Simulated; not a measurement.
## Stability checks on a candidate for Si₃GeO₈

The structure comes from a generated guess, relaxed at this level; another structure or a mixture of phases may lie lower.

Computed with DFT PBE, scalar-relativistic, plane waves, PAW. Settings of the last relaxation (12-atom cell): 420 eV, 6×6×4 k points, Gaussian smearing of 0.02 eV, no spin polarisation.

```
CELL_PARAMETERS angstrom
3.02495 -3.05057 0.00000
3.02495 3.05057 0.00000
0.00000 0.00000 5.49416
ATOMIC_POSITIONS crystal
Si 0.00000 0.00000 0.74574
Si 0.00000 0.00000 0.25426
Si 0.50000 0.50000 0.50000
Ge 0.50000 0.50000 0.00000
O 0.69749 0.69749 0.73798
O 0.69749 0.69749 0.26202
O 0.81543 0.18457 0.00000
O 0.80726 0.19274 0.50000
O 0.30251 0.30251 0.73798
O 0.30251 0.30251 0.26202
O 0.18457 0.81543 0.00000
O 0.19274 0.80726 0.50000
```

Formation energies are uncorrected and refer to the elements' standard structures at the same level (O₂ as a molecule).

Question: These tests were run: energy against the elements; random kick, then relaxation without symmetry; phonons on a 2×2×1 q mesh. What do they show?

Answer:

```
                                         test                         result
                  energy against the elements                 −2.319 eV/atom
random kick, then relaxation without symmetry                        returns
                    phonons on a 2×2×1 q mesh  no imaginary mode on the mesh
```

It fails none of these tests. Other phases of the system weren't compared here, so this isn't yet thermodynamic stability.

The kick test ran on a coarse mesh. The run for the phonons used a 6×6×4 k mesh. Another cell of Si3GeO8 relaxed alike, in P-4, lies 157 meV/atom lower, so this cell isn't the stable form at this level.

Wall time of the runs, where recorded: PBE single point (12 atoms), 3.4 s; PBE cell relaxation (3 runs, 12 atoms), 15 to 44 s each; PBE phonon run, 14 min. They ran on one thread of AMD EPYC 9R45 (Zen 5). Launch command: `dft run input.yaml --threads 1 --pin off --max-ram 2560MiB --backend cpu --events-out ev --progress --plain --runs-dir out`. This isn't a like-for-like benchmark. The hosts were shared with other jobs. The program was a development build.
